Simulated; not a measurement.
Theory: DFT PBE, scalar-relativistic, plane waves, PAW. All cells share a 420 eV cutoff and Γ-centred k meshes spaced about 0.3 Å⁻¹ or finer (0.25 for metals, 2π included). Collinear spin where magnetic atoms keep a moment.

Temperature and zero-point effects are left out.

Compare these two cells of Tl3ReTe4, each relaxed at this level.

A. (no moments)

```
CELL_PARAMETERS angstrom
4.67027 0.00000 0.00000
-2.33513 4.04457 0.00000
0.00000 0.00000 13.42101
ATOMIC_POSITIONS crystal
Tl 0.00000 0.00000 0.50000
Tl 0.00000 0.00000 0.21643
Tl 0.00000 0.00000 0.78357
Re 0.00000 0.00000 0.00000
Te 0.33333 0.66667 0.93985
Te 0.33333 0.66667 0.33205
Te 0.66667 0.33333 0.06015
Te 0.66667 0.33333 0.66795
```

B. (ferromagnetic moments up to 0.2 μB)

```
CELL_PARAMETERS angstrom
-4.16458 4.16458 4.16458
4.16458 -4.16458 4.16458
4.16458 4.16458 -4.16458
ATOMIC_POSITIONS crystal
Tl 0.00000 0.50000 0.50000
Tl 0.50000 0.00000 0.50000
Tl 0.50000 0.50000 0.00000
Re 0.00000 0.00000 0.00000
Te 0.35204 0.00000 0.00000
Te 0.00000 0.35204 0.00000
Te 0.00000 0.00000 0.35204
Te 0.64796 0.64796 0.64796
```

Problem. Which is lower in energy, and by how much?

Solution. B is lower, by 48 meV/atom. A has Tl and Re ordered on nickel arsenide sites, space group P-3m1 (No. 164), 31.7 Å³/atom and no gap on its mesh; B has space group I-43m (No. 217), 36.1 Å³/atom and no gap. Counting Te atoms around Re and Tl (those within 1.25 times the shortest such distance or 1.15 times the sum of covalent radii; a plus sign parts nearer from farther groups; the shortest distance is added where it is long for a bond; a slash parts the counts of unlike sites), A has Tl 3+3/6 from 3.5 Å, Re 6 and B has Tl 4+4 from 3.4 Å, Re 4. Their magnetic states differ too, which can make part of the margin. The lower one is the more open, so pressure narrows the difference. Both come from trial cells of a structure search.

Spin–orbit coupling, which can matter for Re, Te and Tl, is left out. Another magnetic order may lie lower. Trial moments fell under 0.15 μB along the way in P-3m1; another start might hold them. Cells relaxed within their symmetry can be saddle points.

Wall-clock times with 8 atoms in the input, where recorded: PBE single point, 54 s; PBE cell relaxation (2 runs), 7 to 7.1 min each. They ran on one thread of Arm Neoverse V1. Launch command: `dft run input.yaml --threads 1 --pin off --max-ram 2560MiB --backend cpu --events-out ev --progress --plain --runs-dir out`. This isn't a like-for-like benchmark. The hosts were shared with other jobs. The program was a development build.
